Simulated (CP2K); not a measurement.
Crystal: GaF.

```
Ga F
1.0
     2.88766    0.00000    0.00000
     0.00000    2.88766    0.00000
     0.00000    0.00000    3.91613
Ga F
1 1
Direct
  0.00000 0.00000 0.00000
  0.50000 0.50000 0.50000
```

The cell was built by a generator and needn't be a form met in nature.

Base run:

| Quantity | Value |
| --- | --- |
| Program | CP2K 2026.2 |
| Functional | RPBE |
| Potentials or basis | POTENTIAL_UZH Ga GTH-PBE-q13, F GTH-PBE-q7; TZVP-MOLOPT-PBE-GTH basis |
| Density cutoff | 14966 eV |
| k mesh | 9 × 9 × 7 |
| Occupations | fermi-dirac, width 0.05 eV |
| Spin | no spin polarisation |

Its results: band gap on the k mesh 0.31 eV, indirect (least direct gap 1.57 eV); pressure -1.0 GPa.

Question: The run is repeated on the same cell with these changes: functional from RPBE to LDA. What comes out?

Answer: Band gap on the k mesh 0.40 eV, indirect (least direct gap 1.54 eV); pressure -9.3 GPa.

LDA binds more tightly than RPBE, so the same cell stands under less pressure.

Caveats: the potentials were made for another functional, which shifts forces and pressure; an odd mesh through Γ misses points on the zone boundary, where band edges often lie; the basis of atomic orbitals isn't converged, which shifts pressures, moduli and gaps.

Wall time of the runs with 2 atoms in the input: LDA single point, 58 s; RPBE single point, 66 s. They ran on one thread of Arm Neoverse V2. Launch command: `OMP_NUM_THREADS=1 cp2k.psmp -i gaf_scf.inp -o gaf_scf.out`. Each time covers all that its run computed. The hosts were shared, so the times are rough.
